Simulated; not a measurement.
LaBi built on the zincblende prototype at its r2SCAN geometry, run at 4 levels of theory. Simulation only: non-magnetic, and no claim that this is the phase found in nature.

The PBE+SOC input:
```yaml
crystal:
  lattice:
    - [0.0, 3.6940210791, 3.6940210791]
    - [3.6940210791, 0.0, 3.6940210791]
    - [3.6940210791, 3.6940210791, 0.0]
  atoms:
    - { symbol: La, position: [0.0, 0.0, 0.0] }
    - { symbol: Bi, position: [0.25, 0.25, 0.25] }
kpoints:
  mp_grid: { grid: [6, 6, 6] }
  band_path:
    path:
      - [0.0, 0.0, 0.0]
      - [-0.5, -0.5, 0.0]
      - [-0.375, -0.375, 0.25]
      - [-0.375, 0.0, 0.375]
      - [0.0, 0.0, 0.5]
      - [-0.5, -0.25, 0.25]
      - [0.25, -0.5, -0.25]
    npoints: 1
hamiltonian:
  xc: pbe
scf:
  occupations: { method: fermi_dirac, width: 0.02 }
  n_extra_bands: 8
magnetization:
  noncollinear: true
  spin_orbit: true
output:
  forces: true
  stress: true
  eigenvalues: true
```

Main results, then, where recorded, the levels near the gap in eV from the Fermi energy (columns number the bands from 0), one row a point of the path (Γ, X, U, K, L, W, W):
```
Crystal: 2 atoms, lattice volume = 100.816 Å³
Symmetry: 24 space group operations + 24 with time reversal
Magnetic group: BNS 216.75 (UNI 1577)
```
```
Basis set: ecut = 420 eV, 1989 PW (Γ)
k-points: 16 of 216 (time reversal used)
SCF 1 converged in 8 iterations: F = -18694.867255 eV  dr2 = 7.59e-8
Free energy (F): -18694.867255 eV
Fermi energy:    6.532843 eV
--- Stress (GPa, compression-positive) ---
        0.110234       0.000000       0.000000
        0.000000       0.110234       0.000000
        0.000000       0.000000       0.110234
  P = ⅓ Tr σ = 0.1102 GPa (1.102 kbar)
```
```tsv
band_20	band_21	band_22	band_23	band_24	band_25	band_26	band_27	band_28	band_29	band_30	band_31
-2.600	-2.600	-1.329	-1.329	-1.329	-1.329	0.480	0.480	1.061	1.061	1.061	1.061
-2.768	-2.768	-1.153	-1.153	-0.420	-0.420	0.492	0.492	1.025	1.025	1.045	1.045
-2.594	-2.525	-1.353	-1.285	-0.757	-0.724	0.505	0.506	1.029	1.033	1.047	1.049
-2.594	-2.525	-1.353	-1.285	-0.757	-0.724	0.505	0.506	1.029	1.033	1.047	1.049
-2.548	-2.548	-1.472	-1.472	-1.025	-1.025	0.974	0.974	1.021	1.021	1.039	1.039
-2.508	-2.441	-1.519	-1.384	-0.747	-0.566	0.424	0.466	1.025	1.029	1.046	1.049
-2.508	-2.441	-1.519	-1.384	-0.747	-0.566	0.424	0.466	1.025	1.029	1.046	1.049
```

With PBE+SOC the valence top lies at X and the conduction bottom at W, 0.84 eV higher; the smallest vertical gap, at X, is 0.91 eV.

Question: Another run on the same cell gave
```
Basis set: ecut = 500 eV, 2637 PW (Γ)
k-points: 16 of 216 (time reversal used)
SCF 1 converged in 7 iterations: F = -18677.247741 eV  dr2 = 5.81e-9
Free energy (F): -18677.247741 eV
Fermi energy:    5.592069 eV
--- Stress (GPa, compression-positive) ---
       -0.001507       0.000000       0.000000
        0.000000      -0.001507       0.000000
        0.000000       0.000000      -0.001507
  P = ⅓ Tr σ = -0.0015 GPa (-0.015 kbar)
```
```tsv
band_10	band_11	band_12	band_13	band_14	band_15
-0.912	-0.912	-0.912	1.680	2.422	2.422
-1.680	-0.013	-0.013	1.530	2.337	2.394
-1.337	-0.442	-0.194	1.548	2.360	2.372
-1.337	-0.442	-0.194	1.548	2.360	2.372
-1.248	-0.589	-0.589	2.232	2.351	2.351
-1.017	-0.924	0.004	1.481	2.341	2.377
-1.017	-0.924	0.004	1.481	2.341	2.377
```
Which level of theory and mesh gave it?

Answer: It is r2SCAN, on 6×6×6; the blocks that differ from the first input, but for the band path:
```yaml
hamiltonian:
  xc: r2scan
scf:
  occupations: { method: fixed }
  n_extra_bands: 4
```
(magnetization left out)
The r2SCAN gap is direct at W: 1.48 eV. The mean stress is close to zero (0.00 GPa).

Question: In the first input these blocks are replaced (the band path and keys that only write files left aside):
```yaml
kpoints:
  mp_grid: { grid: [4, 4, 4] }
hamiltonian:
  xc: hse06
scf:
  occupations: { method: fixed }
  n_extra_bands: 4
```
(magnetization left out)
What comes out?

Answer:
```
Basis set: ecut = 420 eV, 1989 PW (Γ)
k-points: 8 of 64 (time reversal used)
SCF 1 stopped early in 4 iterations: F = -18647.702872 eV  dr2 = 3.96e-5
Exchange kernel: α = 0.2500, screened, ω = 0.2079 Å⁻¹, Wigner–Seitz truncation, v(0) = 1045.1426 eV·Å³, q-mesh 4×4×4
SCF 2 stopped early in 7 iterations: F = -18656.287819 eV  dr2 = 3.08e-6
hybrid outer 1: dexx = +2.466e-2 eV, tail = 6.89e-5 eV
SCF 3 converged in 4 iterations: F = -18656.286843 eV  dr2 = 7.48e-9
hybrid outer 2: dexx = +1.582e-6 eV, tail = 2.95e-8 eV, Δε = 2.98e-3 eV
Free energy (F): -18656.286843 eV
Fermi energy:    5.402268 eV
--- Stress (GPa, compression-positive) ---
       -0.120803       0.000000       0.000000
        0.000000      -0.120803       0.000000
        0.000000       0.000000      -0.120803
  P = ⅓ Tr σ = -0.1208 GPa (-1.208 kbar)
```
```tsv
band_10	band_11	band_12	band_13	band_14	band_15
-0.963	-0.963	-0.963	2.080	3.075	3.075
-1.824	-0.014	-0.014	1.791	3.235	3.710
-1.452	-0.496	-0.199	1.825	3.159	3.295
-1.452	-0.496	-0.199	1.825	3.159	3.295
-1.387	-0.613	-0.613	3.089	3.301	3.301
-1.109	-1.003	0.000	1.738	2.894	3.593
-1.109	-1.003	0.000	1.738	2.894	3.593
```
HSE06 gives a direct gap of 1.74 eV at W. The mean stress, -0.1 GPa, is small, and the program warns that its thresholds are loose for a hybrid's stress.

r2SCAN0. Against the first input these blocks differ (the band path and keys that only write files left aside):
```yaml
kpoints:
  mp_grid: { grid: [4, 4, 4] }
hamiltonian:
  xc: r2scan0
scf:
  occupations: { method: fixed }
  n_extra_bands: 4
```
(magnetization left out)

```
Basis set: ecut = 500 eV, 2637 PW (Γ)
k-points: 8 of 64 (time reversal used)
SCF 1 stopped early in 4 iterations: F = -18677.249154 eV  dr2 = 5.13e-5
SCF 2 stopped early in 6 iterations: F = -18674.924406 eV  dr2 = 2.19e-5
hybrid outer 1: dexx = +2.387e-2 eV, tail = 1.23e-4 eV
SCF 3 converged in 4 iterations: F = -18674.923579 eV  dr2 = 8.70e-9
hybrid outer 2: dexx = +3.505e-6 eV, tail = 3.83e-8 eV, Δε = 3.27e-3 eV
Free energy (F): -18674.923579 eV
Fermi energy:    4.952961 eV
--- Stress (GPa, compression-positive) ---
       -0.186481       0.000000       0.000000
        0.000000      -0.186481       0.000000
        0.000000       0.000000      -0.186481
  P = ⅓ Tr σ = -0.1865 GPa (-1.865 kbar)
```
```tsv
band_10	band_11	band_12	band_13	band_14	band_15
-1.000	-1.000	-1.000	2.959	4.034	4.034
-1.865	-0.011	-0.011	2.607	4.206	4.685
-1.482	-0.493	-0.199	2.638	4.093	4.227
-1.482	-0.493	-0.199	2.638	4.093	4.227
-1.429	-0.629	-0.629	4.001	4.269	4.269
-1.149	-0.989	0.000	2.547	3.789	4.593
-1.149	-0.989	0.000	2.547	3.789	4.593
```

r2SCAN0 gives a direct gap of 2.55 eV at W. The mean stress, -0.2 GPa, is small, and the program warns that its thresholds are loose for a hybrid's stress.

The hybrids run on coarser meshes, which limits their stresses and small splittings of levels.

Totals of different functionals, or with and without spin-orbit coupling, can't be compared.

Only the levels marked +SOC include spin-orbit coupling.

The meshes of the hybrids are coarse, so their gaps aren't converged to the digits shown.

Timing: 7 timed runs behind this (inputs of 2 atoms) took 4.3 to 92 s of wall time each (median 13 s), on 2 threads of Arm Neoverse V1. Among them: PBE band structure, 4.3 s; r2SCAN single point, 5.9 s; PBE relaxation, 13 s; r2SCAN relaxation, 16 s; HSE06 single point, 72 s; r2SCAN0 single point, 92 s. Launch command: `dft run input.yaml --threads 2 --pin off --max-ram 2211MiB --backend cpu --events-out ev --progress --plain --runs-dir out`. Each time covers all that its run computed. The hosts were shared with other jobs. The program was a development build.
